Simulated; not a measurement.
# AcSe in the NiAs-type structure

Level of theory: DFT, PBE, scalar-relativistic, no spin polarisation; plane waves to 600 eV with PAW datasets, 10×10×4 k-mesh, Gaussian smearing of 0.05 eV. The datasets are the program's generated set soft_2.

```xyz
4
Lattice="4.2941 0.0000 0.0000 -2.1471 3.7188 0.0000 0.0000 0.0000 8.0892" Properties=species:S:1:pos:R:3 pbc="T T T"
Ac    0.0000    0.0000    0.0000
Ac    0.0000    0.0000    4.0446
Se    0.0000    2.4792    2.0223
Se    2.1471    1.2396    6.0669
```

The start was a prototype's sites filled with these elements, not a measured cell.

The geometry was relaxed with PBE and stays fixed; the gap of the first row includes a band path, the others are on their meshes. A negative pressure means that the level wants a smaller cell.

```csv
level,k-mesh,gap (eV),P (GPa),f electrons (Löwdin),rough cost (core-min)
PBE,10×10×4,metal,0.0,0.43,–
PBE with spin–orbit coupling,10×10×4,metal,-0.2,0.40,5
PBEsol,10×10×4,metal,-2.6,0.43,0.6
r²SCAN,10×10×4,metal,0.0,0.42,0.9
```

Problem. And under LDA (10×10×4): gap, pressure?

Solution. Gap zero (metallic), pressure -3.8 GPa; cost of the order of 40 core-seconds.

**Reading the ladder.**

To first order a pressure P at this geometry moves the equilibrium volume by ΔV/V ≈ P/B0, with B0 = 57 GPa from PBE's equation of state: PBEsol −2.55/56.9 = −4.5 %, about 30.8 Å³/atom; LDA −3.84/56.9 = −6.8 %, about 30.1 Å³/atom (from 32.29). These are estimates, not relaxations, and those over 6 % overshoot where the cell shrinks, since it stiffens.

The pressures rise from LDA over PBEsol to PBE. The gradient terms favour an uneven density and so weaken the binding; PBEsol's are smaller than PBE's, and LDA has none.

Pressures are a third of the stress tensor's trace; costs are rough, on shared cores.

Hardware for the timed runs behind this: 2 threads of Arm Neoverse V2. The hosts were shared, and the program was a development build.
